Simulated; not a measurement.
Method: DFT PBE, scalar-relativistic, plane waves, PAW. All cells share a 420 eV cutoff and Γ-centred k meshes spaced about 0.3 Å⁻¹ or finer (0.25 for metals, 2π included). No spin polarisation.

Relaxed structures of NaSi2P3, with energies over the first row. Coordination counts P atoms around Na and Si (those within 1.25 times the shortest such distance or 1.15 times the sum of covalent radii; a plus sign parts nearer from farther groups).

```csv
#,form,sites,V (Å³/atom),coordination,ΔE (meV/atom)
1,I-4m2,"Na 2a; Si 4e; P 2d, 4f",21.6,"Na 4, Si 4",0
2,Immm,"Na 2a; Si 4i; P 2d, 4j",17.2,"Na 2+4, Si 4+2",167
```

A further structure, relaxed alike:

```cif
data_structure
_symmetry_space_group_name_H-M 'P-3m1'
_symmetry_Int_Tables_number 164
_cell_length_a 3.4839
_cell_length_b 3.4839
_cell_length_c 9.9938
_cell_angle_alpha 90.000
_cell_angle_beta 90.000
_cell_angle_gamma 120.000
_cell_volume 105.05
loop_
_atom_site_label
_atom_site_type_symbol
_atom_site_symmetry_multiplicity
_atom_site_Wyckoff_symbol
_atom_site_fract_x
_atom_site_fract_y
_atom_site_fract_z
_atom_site_occupancy
Na1 Na 1 a 0.00000 0.00000 0.00000 1
Si1 Si 2 d 0.33333 0.66667 0.65925 1
P1 P 2 d 0.33333 0.66667 0.22267 1
P2 P 1 b 0.00000 0.00000 0.50000 1
```

Q: Where does it fall in the ranking, and at what energy?

A: It falls between rows 1 and 2, 24 meV/atom above row 1, with space group P-3m1 (No. 164) and 17.5 Å³/atom. Counting P atoms around Na and Si, this cell has Na 6, Si 3+3 and row 1 has Na 4, Si 4. Na is surrounded by 6 P at 3.00 Å; Si is surrounded by 3 P at 2.33 Å and 3 P at 2.56 Å; around P on a site of symmetry 3m lie 3 Si at 2.33 Å and 3 Na at 3.00 Å; P on a site of symmetry -3m has 6 Si at 2.56 Å.

The k mesh leaves some 4 meV/atom of noise in the energy of each metallic cell. With atoms moved at random, the further cell went lower on a coarse mesh, which no converged run confirmed. With atoms moved at random, row 1 came back. Row 2 had no clear such test and can be a saddle point.

Wall-clock times, where recorded: PBE cell relaxation (3 runs, 6 atoms), 38 s to 2.4 min each on one thread; PBE phonon run, 9.2 min on 3 threads. They ran on Intel Xeon 6975P-C (Granite Rapids). Launch command of the longest: `dft run input.yaml --threads 3 --pin off --max-ram 7680MiB --backend cpu --events-out ev --progress --plain --runs-dir out`. Each time covers all that its run computed. The hosts were shared, and the program was a development build.
